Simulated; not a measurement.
Calculated coordination and O-17 quadrupole coupling for WO2 at a changed volume

Cell: a measured structure from the Crystallography Open Database (COD), relaxed with PBE at fixed cell and then changed (volume scaled by 0.96, ions relaxed).

Space group P2_1/c (No. 14); a = 5.4883, b = 4.8324, c = 5.5878 Å, β = 120.44°.

| site | Wyckoff | site symmetry | x | y | z |
| --- | --- | --- | --- | --- | --- |
| W | 4e | 1 | 0.7687 | 0.0075 | 0.7836 |
| O5 | 4e | 1 | 0.8795 | 0.7916 | 0.1274 |
| O9 | 4e | 1 | 0.6147 | 0.3119 | 0.9013 |

One atom of each set is listed.

Method: Kohn–Sham DFT, PBE, plane waves and PAW, scalar-relativistic, collinear spin, 420 eV cutoff, Γ-centred 8×8×8 k-points, Fermi–Dirac smearing 0.05 eV. Start moments as typed (μB): 2 on each W, none on the rest.

Q(O-17) = -25.58 mb.

(1) Rank these O sites by |C_Q|, smallest first.
A. O5: 3 W at 1.94–1.99 Å; also 1 W at 3.16 Å
B. O9: 3 W at 1.97–2.05 Å; also 1 W at 3.30 Å

## Answers

(1) B (1.48 MHz, η = 0.72), A (1.85 MHz, η = 0.55).

At O9 V_zz stands upright on the plane through its three neighbours (within 2°).

With no gap above 0.1 eV, as in a metal, the gradients converge slowly in k; expect changes of a tenth or more on a denser mesh. Without spin–orbit coupling the gradients at and beside W can be off by some per cent, at some sites by more. At this changed cell the PBE pressure is 19 GPa. The start moments die out, and the run ends without spin.

Time and hardware: the run behind this (12 atoms in its input) took 4.3 min on 4 threads of Arm Neoverse V2, with a peak memory of 2.5 GiB. The command was `dft run input.yaml --threads 4 --pin off --max-ram 8192MiB --backend cpu --events-out ev --progress --plain --runs-dir out`. The host was shared, and the program was a development build.
